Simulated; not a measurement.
A crystal relaxed with r2SCAN in a PAW code has space group I4/mmm (No. 139) and a = 4.476 Å, c = 17.442 Å.

| atom | site | x | y | z |
| --- | --- | --- | --- | --- |
| Xx | 2a | 0.0000 | 0.0000 | 0.0000 |
| Te | 4e | 0.5000 | 0.5000 | 0.3196 |
| Zn | 4e | 0.0000 | 0.0000 | 0.3320 |
| Te | 2b | 0.5000 | 0.5000 | 0.0000 |

r2SCAN gives an indirect gap of 0.05 eV, from G–M (0.70 of the way from G) to Γ; the least direct gap is 0.11 eV at Γ. (This is within a few times the smearing of 0.02 eV, so the filling near the edges can be smeared.) With HSE06 the valence top lies at G–M (0.70 of the way from G) and the conduction bottom at Γ, 0.30 eV higher; the smallest vertical gap, at Γ, is 0.37 eV. With PBE the bands overlap by 0.17 eV (counted from 1, band 41 peaks at G–M (0.70 of the way from G) and band 42 bottoms out at Γ–X (0.90 of the way from Γ)): no gap. Meshes: r2SCAN 8×8×8, HSE06 4×4×4, PBE 8×8×8.

Problem. Which element is Xx?
A. Be
B. Mg
C. Ca
D. Sr

Solution. D. Xx is Sr: SrZn₂Te₃ as one 6-atom ordering (I4/mmm) on the rocksalt lattice. Sr is surrounded by 6 Te at 3.15–3.17 Å; Te is surrounded by 1 Zn at 2.64 Å and 1 Sr at 3.15 Å; Zn is surrounded by 2 Te at 2.64–2.93 Å; Te is surrounded by 2 Zn at 2.93 Å and 4 Sr at 3.17 Å.

No spin polarisation and no zero-point or thermal motion; the cell was built from a prototype and may be hypothetical.

Spin-orbit coupling is left out, which matters wherever the heavy atoms make up the band edges.

Overlapping bands make a metal at that level, for which these meshes are coarse; small forces, stresses and energy differences are uncertain. A small overlap in a semilocal functional can be an artefact that a hybrid or GW lifts.

Where an edge lies off the special points, it is a point of the mesh or the k point where a search put PBE's edge or least direct gap, reused for the other functionals, whose own edges may lie a little apart; PBE's own value is read along its path and can be a few hundredths of an eV high.
